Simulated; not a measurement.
Method: DFT PBE, scalar-relativistic, plane waves, PAW. All cells share a 420 eV cutoff and Γ-centred k meshes spaced at most about 0.3 Å⁻¹ (about 0.25 or finer for metals, 2π included). No spin polarisation.

These are static total energies at zero pressure.

Two forms of ScAs5 were relaxed alike.

A.

```
CELL_PARAMETERS angstrom
3.74324 0.00000 0.00000
-1.87162 3.24174 0.00000
0.00000 0.00000 10.47663
ATOMIC_POSITIONS crystal
Sc 0.66667 0.33333 0.50000
As 0.66667 0.33333 0.82961
As 0.00000 0.00000 0.00000
As 0.66667 0.33333 0.17039
As 0.00000 0.00000 0.33653
As 0.00000 0.00000 0.66347
```

B.

```
CELL_PARAMETERS angstrom
5.35704 0.00000 0.00000
-2.67852 4.63933 0.00000
0.00000 0.00000 5.10709
ATOMIC_POSITIONS crystal
Sc 0.00000 0.00000 0.00000
As 0.00000 0.50000 0.50000
As 0.33333 0.66667 0.00000
As 0.66667 0.33333 0.00000
As 0.50000 0.00000 0.50000
As 0.50000 0.50000 0.50000
```

Question: Which is lower in energy, and by how much?

Answer: A is lower, by 269 meV/atom. A has space group P-6m2 (No. 187), 21.2 Å³/atom and no gap on its mesh; B has the CaCu5 type, space group P6/mmm (No. 191), 21.2 Å³/atom and no gap. Counting As atoms around Sc (those within 1.25 times the shortest such distance or 1.15 times the sum of covalent radii, 1.27 where that leaves under three; a plus sign parts nearer from farther groups), A has Sc 6 and B has Sc 6+12. In A, around Sc lie 6 As at 2.76 Å; As on a site of symmetry 3m is surrounded by 6 As at 2.77–2.80 Å; As on a site of symmetry -6m2 is surrounded by 6 As at 2.80 Å; 1 more site not described. In B, around Sc lie 6 As at 3.09 Å and 12 As at 3.70 Å; around As on a site of symmetry mmm lie 4 As at 2.68 Å and 4 As at 2.99 Å; As on a site of symmetry -6m2 is surrounded by 9 As at 2.99–3.09 Å and 3 Sc at 3.09 Å. Both come from invented guesses.

Cells relaxed within their symmetry can be saddle points.
